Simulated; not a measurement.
**Property card for Al$_{3}$Ga$_{2}$Sb$_{5}$**

The calculation used DFT PBE, scalar-relativistic, plane waves, PAW.

Plane waves to 420 eV, a k mesh through Γ of 12×12×12 on the computed 10-atom cell and Gaussian smearing (0.01 eV); no spin polarisation.

The structure is relaxed at this level of theory with its symmetry kept, and needn't be the ground state of this composition.

```xyz
10
Lattice="2.1997 1.2700 17.9549 -2.1997 1.2700 17.9549 0.0000 -2.5400 17.9549" Properties=species:S:1:pos:R:3 pbc="T T T"
Al    0.0000    0.0000    2.6972
Al    0.0000    0.0000   45.7833
Al    0.0000    0.0000   13.4725
Ga    0.0000    0.0000   24.2359
Ga    0.0000    0.0000   35.0113
Sb    0.0000    0.0000   53.8642
Sb    0.0000    0.0000   21.5444
Sb    0.0000    0.0000   43.0878
Sb    0.0000    0.0000   10.7724
Sb    0.0000    0.0000   32.3203
```

| Property | Result |
| --- | --- |
| Space group | R3m (No. 160) |
| Volume per atom | 30.10 Å³ |
| Formation energy from the elements' standard states (uncorrected) | -0.168 eV/atom |
| Kohn–Sham band gap | 0.29 eV |
| Orbital (Löwdin) character of the top 1 eV of the valence band | Sb 5p 71 %, Al 3p 14 %, Ga 4p 12 % |
| Orbital (Löwdin) character of the lowest 1 eV of the conduction band | Sb 5p 30 %, Ga 4s 23 %, Sb 5s 14 %, Al 3p 12 %, Ga 4p 10 %, unprojected 5 % |
| Bader charge by site (e) | Al (1 in the cell) 1.63, Al (1 in the cell) 1.63, Al (1 in the cell) 1.63, Ga (1 in the cell) 0.34, Ga (1 in the cell) 0.34, Sb (1 in the cell) -0.65, Sb (1 in the cell) -1.31, Sb (1 in the cell) -0.65 |

Spin-orbit coupling is left out, which matters for the bands of heavy elements.

The cell was found from a structure generator's guess, not taken from experiment. Kohn–Sham gaps at this level usually fall short of measured ones. Löwdin shares on free-atom orbitals overweight diffuse shells in the empty bands.

Wall times with 10 atoms in the input, where recorded: PBE cell relaxation, 5.8 min; PBE single point, 8.4 min. They ran on 4 threads of AMD EPYC 7R43 (Zen 3). Launch command: `dft run input.yaml --threads 4 --pin off --max-ram 8192MiB --backend cpu --events-out ev --progress --plain --runs-dir out`. This isn't a like-for-like benchmark. The hosts were shared, so the times are rough. The program was a development build.
